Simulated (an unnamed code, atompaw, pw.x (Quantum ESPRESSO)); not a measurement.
# From atom to crystal: PAW (atompaw) potential for Ta

atompaw 4.2.0.5 input, output lines left out:

```
Ta 73
GGA-PBE scalarrelativistic loggrid 2001 logderivrange -7 5 301
6 6 5 4 0 0
6 1 0
5 2 3
0 0 0
c
c
c
c
v
v
c
c
c
v
v
c
c
v
c
2
2.90 2.80 2.35 2.35
n
n
y
3.95
n
custom rrkj vanderbiltortho sinc
3 0 troulliermartins
1.40
1.95
2.20
2.90
2.90
2.90
```

Atomic tests: cutoffs needed: 25 Ry and 40 Ry (the cutoffs (Ry, on a coarse ladder) from which the occupation-weighted sum of valence levels, in a spherical-Bessel basis at the reference potential, stays within 10 and 1 mRy of its value at 400 Ry); ghost test: no extra level below or beside the all-electron valence levels (s, p, d, f tested) (spherical-Bessel basis up to 400 Ry, 20 bohr box); lowest eigenvalue of the overlap operator: 0.18 (s channel).

Crystal test: bcc Ta in pw.x 7.5, no spin, 14³ k-points, Fermi–Dirac smearing 0.01 Ry, cutoffs 50/500 Ry. The reference is all-electron LAPW (unnamed code) with the same functional, mesh and smearing; V0 and B0 come from Birch–Murnaghan fits to the pressures at five volumes. Errors are pseudo minus all-electron; Δ is the rms difference of the E(V) curves that follow from these fits, minima aligned, over ±6 % about the mean V0. Mesh and smearing are coarse, so the numbers serve the comparison and aren't converged zero-temperature values; the lattice is a test structure that the element need not adopt.

All-electron: a0 = 3.321 Å (V0 = 18.31 Å³/atom), B0 = 193.2 GPa.

Problem. How far does the potential miss the all-electron equation of state?

Solution. mean pressure error (GPa): -1.74; a0 (Å): 3.311; a0 error (%): -0.29; B0 error (%): -2.9; Δ (meV/atom): 6.8. The largest radius (2.90 bohr) exceeds half the bond length (2.71 bohr), so the spheres overlap, which is one possible source of error among others.

```
V (Å³/atom)  P all-electron (GPa)  P pseudo (GPa)
     17.282                 12.43           10.05
     17.737                  6.48            4.44
     18.192                  1.22           -0.44
     18.647                 -3.44           -4.87
     19.102                 -7.57           -8.73
```

Problem. At the middle volume, how do free energy and pressure move when the wave cutoff is lowered (ecutrho held at 500 Ry)?

Solution.

| cutoff (Ry) | shift of F (meV/atom) | shift of P (GPa) |
| --- | --- | --- |
| 22 | +269.3 | -9.68 |
| 30 | +43.0 | -2.59 |
| 40 | +5.3 | -0.30 |

The run at the middle volume (104 k-points, 12 iterations) took about 29 s on one core of a shared host (Intel(R) Xeon(R) Platinum 8259CL CPU @ 2.50GHz, 96 threads, 755 GiB, load 33).
